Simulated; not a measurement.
Polymorphs and borrowed structures of CaTiBr6

CaTiBr6 was placed in 8 structures, borrowed from other compounds or built from prototypes, and relaxed with PBEsol and then r2SCAN+rVV10, symmetry kept. Energies are static, from a final single point; gaps are the least over its mesh and special points. The cells were built from prototypes, so some may not be known phases; spin polarisation is off.

```json
{"start": "LiVF6 type (No. 225)", "ends in": "Fm-3m", "volume (Å³/atom)": "38.26", "energy, r2SCAN+rVV10 (meV/atom)": "130", "gap, r2SCAN+rVV10 (eV)": "1.43", "shaken (PBEsol)": "falls 84 meV"}
{"start": "MgTiF6 type (No. 148)", "ends in": "R-3", "volume (Å³/atom)": "29.10", "energy, r2SCAN+rVV10 (meV/atom)": "0", "gap, r2SCAN+rVV10 (eV)": "1.65", "shaken (PBEsol)": "returns (8 atoms)"}
{"start": "TaNbAl6 type (No. 123)", "ends in": "P4/mmm", "volume (Å³/atom)": "23.98", "energy, r2SCAN+rVV10 (meV/atom)": "826", "gap, r2SCAN+rVV10 (eV)": "metal", "shaken (PBEsol)": "falls 721 meV"}
{"start": "KCrF6 type (No. 148)", "ends in": "R-3", "volume (Å³/atom)": "32.20", "energy, r2SCAN+rVV10 (meV/atom)": "13", "gap, r2SCAN+rVV10 (eV)": "1.56", "shaken (PBEsol)": "returns (8 atoms)"}
{"start": "ZrCrF6 type (No. 139)", "ends in": "Fm-3m", "volume (Å³/atom)": "38.26", "energy, r2SCAN+rVV10 (meV/atom)": "130", "gap, r2SCAN+rVV10 (eV)": "1.43", "shaken (PBEsol)": "falls 84 meV"}
{"start": "LaAlH6 type (No. 166)", "ends in": "R-3m", "volume (Å³/atom)": "38.44", "energy, r2SCAN+rVV10 (meV/atom)": "49", "gap, r2SCAN+rVV10 (eV)": "1.67", "shaken (PBEsol)": "falls 4 meV"}
{"start": "MoWO6 type (No. 8)", "ends in": "Amm2", "volume (Å³/atom)": "41.75", "energy, r2SCAN+rVV10 (meV/atom)": "158", "gap, r2SCAN+rVV10 (eV)": "0.69", "shaken (PBEsol)": "distorts, same energy"}
{"start": "MgZrF6 type (No. 225)", "ends in": "Fm-3m", "volume (Å³/atom)": "38.22", "energy, r2SCAN+rVV10 (meV/atom)": "130", "gap, r2SCAN+rVV10 (eV)": "1.43", "shaken (PBEsol)": "falls 84 meV"}
```
Energies count from the lowest cell; the last column tells what a randomly displaced small cell does when relaxed without symmetry, which tests only the distortions that fit it.

Of the symmetric cells the lowest is the one started from MgTiF6 type (No. 148), which ends in R-3 (No. 148), 13 meV an atom below the next (KCrF6 type (No. 148)). PBEsol's relaxations put the cell from KCrF6 type (No. 148) lowest instead. With PBEsol some shaken cells land within 15 meV an atom of the lowest symmetric one. Other structures, not tried here, could lie lower.

The start from LiVF6 type (No. 225), ZrCrF6 type (No. 139) relaxes into the same structure as MgZrF6 type (No. 225). The cells shaken are PBEsol's, whose volumes can differ from those tabled by ten per cent. The falls are PBEsol's, in meV an atom on the shaken cell's own mesh; a cell that falls isn't a minimum, and its place in the table may change once it distorts.

The cells in order of energy (the first three):
- MgTiF6 type (No. 148): R-3, 29.10 Å³ an atom. Around Ca lie 6 Br at 2.89 Å; around Ti lie 6 Br at 2.51 Å; around Br lie 1 Ti at 2.51 Å and 1 Ca at 2.89 Å.
- KCrF6 type (No. 148): R-3, 32.20 Å³ an atom. Ca has 6 Br at 2.89 Å; Ti has 6 Br at 2.52 Å; Br has 1 Ti at 2.52 Å and 1 Ca at 2.89 Å.
- LaAlH6 type (No. 166): R-3m, 38.44 Å³ an atom. Ca has 6 Br at 2.90 Å; Ti has 6 Br at 2.51 Å; Br has 1 Ti at 2.51 Å and 1 Ca at 2.90 Å.

The lowest symmetric cell:
```
Ca Ti Br
1.0
     3.31733    1.91526    6.10761
    -3.31733    1.91526    6.10761
     0.00000   -3.83052    6.10761
Ca Ti Br
1 1 6
Direct
  0.50000 0.50000 0.50000
  0.00000 0.00000 0.00000
  0.60076 0.94324 0.22186
  0.94324 0.22186 0.60076
  0.77814 0.39924 0.05676
  0.05676 0.77814 0.39924
  0.39924 0.05676 0.77814
  0.22186 0.60076 0.94324
```

Spin-orbit coupling is left out.

For some runs the program warns that the potential is rough where the density is thin, which bears on the empty states there.

Wall time of the runs with 8 atoms in the input: r2SCAN+rVV10 single point (8 runs), 16 to 77 s each; PBEsol relaxation (16 runs), 10 s to 5 min each; r2SCAN+rVV10 relaxation (8 runs), 33 s to 3 min each. They ran on 4 threads of various AMD EPYC, Arm Neoverse and Intel Xeon processors. Launch command: `dft run input.yaml --threads 4 --pin off --max-ram 4608MiB --backend cpu --events-out ev --progress --plain --runs-dir out`. This isn't a like-for-like benchmark. The hosts were shared with other jobs. The program was a development build.
